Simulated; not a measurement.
## What a trial cell of SeS relaxes into

These are results of an electronic-structure code, DFT PBE, scalar-relativistic, plane waves, PAW, not measurements. Cutoff 420 eV, Γ-centred k mesh, Gaussian smearing, no spin polarisation in the final step.

SeS was placed on the zinc blende structure type (F-43m, No. 216), with Se in place of Zn, at a guessed volume.

```
Se S
1.0
     0.00000    2.97550    2.97550
     2.97550    0.00000    2.97550
     2.97550    2.97550    0.00000
Se S
1 1
Direct
  0.00000 0.00000 0.00000
  0.75000 0.75000 0.75000
```

Cell and atoms relax at zero pressure; the relaxation can't lower the symmetry of the start.

The zero of energy is the elements' standard structures at the same level; no fitted shifts are applied.

(1) What does it relax into?

(2) What are its volume, energy, density and gap?

## Answers

(1) It keeps F-43m (No. 216). The result has the zinc blende structure. Conventional cell: a = 6.064 Å. Around Se lie 4 S at 2.63 Å; S has 4 Se at 2.63 Å.

```
Se S
1.0
     0.00000    3.03225    3.03225
     3.03225    0.00000    3.03225
     3.03225    3.03225    0.00000
Se S
1 1
Cartesian
  0.0000 0.0000 0.0000
  1.5161 1.5161 1.5161
```

(2) The volume per atom is 27.88 Å³, the density is 3.31 g/cm³ and the energy over the elements is 0.73 eV/atom. The gap on the 16×16×16 mesh is 0 eV (a metal).

The final run used a 16×16×16 mesh on its 2-atom cell and 0.10 eV smearing. The k mesh leaves about 4 meV/atom of noise in metals. Symmetry constrained the relaxation, so the result can be a saddle point. The steps took of the order of 70 core-seconds in all.

Cost: 2 runs of about 1.1 core-minutes in all, on Intel Xeon Platinum 8488C (Sapphire Rapids) (shared hosts).